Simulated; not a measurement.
**AuCl₂F under compression: one row to predict**

The structure comes from a generated guess, relaxed at this level; another structure or a mixture of phases may lie lower.

Level of theory: DFT PBE, scalar-relativistic, plane waves, PAW. The final run on the 8-atom cell used 420 eV, a Γ-centred 6×6×4 mesh, 0.10 eV smearing and no spin polarisation.

```cif
data_structure
_symmetry_space_group_name_H-M 'Pmmm'
_symmetry_Int_Tables_number 47
_cell_length_a 3.2625
_cell_length_b 4.2153
_cell_length_c 8.2686
_cell_angle_alpha 90.000
_cell_angle_beta 90.000
_cell_angle_gamma 90.000
_cell_volume 113.71
loop_
_atom_site_label
_atom_site_type_symbol
_atom_site_symmetry_multiplicity
_atom_site_Wyckoff_symbol
_atom_site_fract_x
_atom_site_fract_y
_atom_site_fract_z
_atom_site_occupancy
Au1 Au 1 c 0.00000 0.00000 0.50000 1
Cl1 Cl 2 q 0.00000 0.00000 0.22447 1
F1 F 1 g 0.00000 0.50000 0.50000 1
```

The cell was set to several volumes, with shape and atoms relaxed at each where symmetry leaves them free. Pressure is positive in compression, and energies count from the lowest row. No row has a gap on its mesh.

| row | V (Å³/atom) | P (GPa) | ΔE (meV/atom) |
| --- | --- | --- | --- |
| 1 | 25.017 | 1.14 | 7.1 |
| 2 | 25.869 | ? | ? |
| 3 | 26.722 | 0.23 | 1.0 |
| 4 | 27.575 | 0.17 | 0.4 |
| 5 | 28.428 | 0.01 | 0.0 |
| 6 | 29.281 | -0.09 | 0.2 |
| 7 | 30.134 | -0.12 | 0.6 |
| 8 | 31.271 | -0.15 | 1.3 |

Question: Find B = −V·ΔP/ΔV from rows 4 and 6 and from rows 1 and 3, and from the two its slope B′ and its value B0 at zero pressure.

Answer: Rows 4 and 6 give −(27.575 + 29.281)/2 × (-0.09 − (0.17))/(29.281 − 27.575) = 4.3 GPa at a mean pressure of 0.04 GPa. Rows 1 and 3 give −(25.017 + 26.722)/2 × (0.23 − (1.14))/(26.722 − 25.017) = 13.8 GPa at a mean pressure of 0.68 GPa. So B′ = (13.8 − 4.3)/(0.68 − (0.04)) = 14.84 and B0 = 4.3 − 14.84 × (0.04) = 3.7 GPa. A third-order Birch–Murnaghan fit to all the energies gives B0 = 3.1 GPa and B′ = 20.3.

Question: Estimate the pressure and energy of row 2.

Answer: From row 5, V0 = 28.428 × (1 + (0.01)/3.7) = 28.505 Å³/atom. Murnaghan's form P = (B0/B′)·[(V0/V)^B′ − 1] gives (3.7/14.84) × [(28.505/25.869)^14.84 − 1] = 0.80 GPa; the computed pressure is 0.56 GPa, so the estimate is off by +0.24 GPa. The work of compression from row 3, with the mean of the two pressures, gives ΔE = 1.0 + (0.80 + 0.23)/2 × (26.722 − 25.869)/160.2 × 1000 = 3.7 meV/atom (1 eV/Å³ = 160.2 GPa); the computed value is 2.8 meV/atom.

Weakly bound directions are ill-defined at this level, which has no dispersion term. Spin–orbit coupling, which can matter for Au, is left out. The cell is a metal run without spin, though a test with spin on the coarse mesh kept 0.7 μB a cell, so a magnetic state probably lies lower. All volumes keep the k mesh of the relaxed cell. A later test with randomly moved atoms came back to the same energy, though modes that don't fit the test's cell weren't probed.

Wall times with 8 atoms in the input, where recorded: PBE single point, 25 s; PBE fixed-volume relaxation (7 runs), 46 to 68 s each; PBE cell relaxation (2 runs), 35 s to 2.6 min each. They ran on one thread of Intel Xeon 6975P-C (Granite Rapids). Launch command: `dft run input.yaml --threads 1 --pin off --max-ram 2560MiB --backend cpu --events-out ev --progress --plain --runs-dir out`. This isn't a like-for-like benchmark. The hosts were shared, so the times are rough. The program was a development build.
